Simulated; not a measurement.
Method: DFT PBE, scalar-relativistic, plane waves, PAW. All cells share a 420 eV cutoff and Γ-centred k meshes spaced about 0.3 Å⁻¹ or finer (0.25 for metals, 2π included). No spin polarisation in the final relaxations.

All energies are static (0 K, no zero-point motion). All come from trial cells, and lower structures may exist.

Question: Which of these relaxed structures of Zr₂H is the lowest in energy?
1.

```cif
data_structure
_symmetry_space_group_name_H-M 'I4_1/amd:1'
_symmetry_Int_Tables_number 141
_cell_length_a 4.6493
_cell_length_b 4.6493
_cell_length_c 8.8230
_cell_angle_alpha 90.000
_cell_angle_beta 90.000
_cell_angle_gamma 90.000
_cell_volume 190.72
loop_
_atom_site_label
_atom_site_type_symbol
_atom_site_symmetry_multiplicity
_atom_site_Wyckoff_symbol
_atom_site_fract_x
_atom_site_fract_y
_atom_site_fract_z
_atom_site_occupancy
Zr1 Zr 8 e 0.50000 0.50000 0.24933 1
H1 H 4 a 0.00000 0.00000 0.00000 1
```

2.

```cif
data_structure
_symmetry_space_group_name_H-M 'P4_2/mnm'
_symmetry_Int_Tables_number 136
_cell_length_a 5.3800
_cell_length_b 5.3800
_cell_length_c 3.3260
_cell_angle_alpha 90.000
_cell_angle_beta 90.000
_cell_angle_gamma 90.000
_cell_volume 96.27
loop_
_atom_site_label
_atom_site_type_symbol
_atom_site_symmetry_multiplicity
_atom_site_Wyckoff_symbol
_atom_site_fract_x
_atom_site_fract_y
_atom_site_fract_z
_atom_site_occupancy
Zr1 Zr 4 f 0.77894 0.22106 0.50000 1
H1 H 2 a 0.50000 0.50000 0.50000 1
```

3.

```cif
data_structure
_symmetry_space_group_name_H-M 'Pn-3m:1'
_symmetry_Int_Tables_number 224
_cell_length_a 4.6487
_cell_length_b 4.6487
_cell_length_c 4.6487
_cell_angle_alpha 90.000
_cell_angle_beta 90.000
_cell_angle_gamma 90.000
_cell_volume 100.46
loop_
_atom_site_label
_atom_site_type_symbol
_atom_site_symmetry_multiplicity
_atom_site_Wyckoff_symbol
_atom_site_fract_x
_atom_site_fract_y
_atom_site_fract_z
_atom_site_occupancy
Zr1 Zr 4 c 0.75000 0.25000 0.25000 1
H1 H 2 a 0.50000 0.50000 0.50000 1
```

Answer: 3. It has the cuprite type, space group Pn-3m (No. 224); the next, 1, with the anti-anatase type, space group I4_1/amd (No. 141), lies 66 meV/atom higher. Counting H atoms around Zr (those within 1.25 times the shortest such distance or 1.15 times the sum of covalent radii, 1.27 where that leaves under three), the lowest has Zr 2 and the next has Zr 3.

The k mesh leaves some 4 meV/atom of noise in the energy of each metallic cell. With hydrogen, zero-point motion can shift such differences by 10 meV/atom or more. With atoms moved at random, Pn-3m came back. Without a clear test, and held by symmetry: I4_1/amd and P4_2/mnm. Some structure types and database cells were kept out of the candidates from the start, so a known form may be missing.

Run times: 6 of the runs behind this (inputs of 6 atoms; 2 unconverged or failed) lasted 5.7 to 55 s of wall time each (median 26 s), on one thread of Intel Xeon 6975P-C (Granite Rapids). Launch command: `dft run input.yaml --threads 1 --pin off --max-ram 2560MiB --backend cpu --events-out ev --progress --plain --runs-dir out`. The hosts were shared, and the program was a development build.
